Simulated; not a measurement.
# Ag: pressure and energy change per atom against volume scale

Plane-wave DFT, scalar-relativistic PAW made under PBE with cores redone for the functional, no dispersion; the given relaxed cell is scaled uniformly, energy at zero smearing counts from the unscaled cell, pressure at the given Fermi-Dirac smearing is positive in compression. The results are calculated, by an electronic-structure code.

The cell before it is scaled or strained (space group P6_3/mmc, No. 194):
```
cell vectors (Å)
   2.9782     0.0000     0.0000
  -1.4891     2.5792     0.0000
   0.0000     0.0000     4.8176
atoms (fractions of the cell vectors)
Ag  0.33333  0.66667  0.25000
Ag  0.66667  0.33333  0.75000
```

Settings of every row: spin polarised no; functional revPBE; wave cutoff 420 eV; smearing width 0.1 eV; k mesh 14x14x8.

Atom starting moment: 0 on all atoms.

Limits: the cell comes from a prototype or a list of computed structures and needn't be the stable phase.

| row | volume scale | V (Å³/atom) | pressure (GPa) | energy change per atom (meV) |
| --- | --- | --- | --- | --- |
| 1 | 0.88 | 16.283 | 14.39 | 86.27 |
| 2 | 0.92 | 17.023 | 8.24 | 34.51 |
| 3 | 0.96 | 17.763 | ? | ? |
| 4 | 1.04 | 19.243 | -2.77 | 6.78 |
| 5 | 1.08 | 19.983 | -4.83 | 24.56 |
| 6 | 1.12 | 20.723 | -6.37 | 50.63 |

Question: what pressure and energy change per atom should row 3 give?

Worked fit of pressure. Take u = (V_r/V)^(2/3) − 1 with V_r = 19.243 Å³ an atom, which is twice the finite (Eulerian) strain; such expansions in the strain, on which the Birch-Murnaghan equation of state is built, carry the rest volume and the bulk modulus. The shown rows have u = 0.11779, 0.08515, 0, -0.02484, -0.0482. Least squares give pressure = −2.824 + 93.622 × u + 441.3 × u² GPa; a straight line predicts inner rows, each left out in turn, worse (root mean square 1.3 against 0.15 GPa). The rows lie off it by 0.06, -0.11, 0.05, 0.05, -0.06 (root mean square 0.07 GPa). The withheld row has u = 0.0548, so the fit gives −2.824 + 93.622 × (0.0548) + 441.3 × (0.0548)² = 3.63 GPa.

The calculation gave 3.54 GPa. The fit lies 0.09 GPa (2.5 % of the value, 0.43 % of the column's range) above it; its largest miss of a shown row is 0.11 GPa.

Worked fit of energy change per atom. Take u = (V_r/V)^(2/3) − 1 with V_r = 19.243 Å³ an atom, which is twice the finite (Eulerian) strain; such expansions in the strain, on which the Birch-Murnaghan equation of state is built, carry the rest volume and the bulk modulus. The shown rows have u = 0.11779, 0.08515, 0, -0.02484, -0.0482. Least squares give energy change per atom = 5.952 − 475.775 × u + 9756.56 × u² meV; a straight line predicts inner rows, each left out in turn, worse (root mean square 28 against 2.3 meV). The rows lie off it by 0.99, -1.67, 0.83, 0.77, -0.92 (root mean square 1.1 meV). The withheld row has u = 0.0548, so the fit gives 5.952 − 475.775 × (0.0548) + 9756.56 × (0.0548)² = 9.18 meV.

The calculation gave 7.72 meV. The fit lies 1.46 meV (19 % of the value, 1.8 % of the column's range) above it; its largest miss of a shown row is 1.67 meV.

Timing: 7 timed runs behind this (revPBE equation of state; inputs of 2 atoms) took 1.7 to 2.7 s of wall time each (median 2 s), on 2 threads (processor not recorded). The program was a development build.
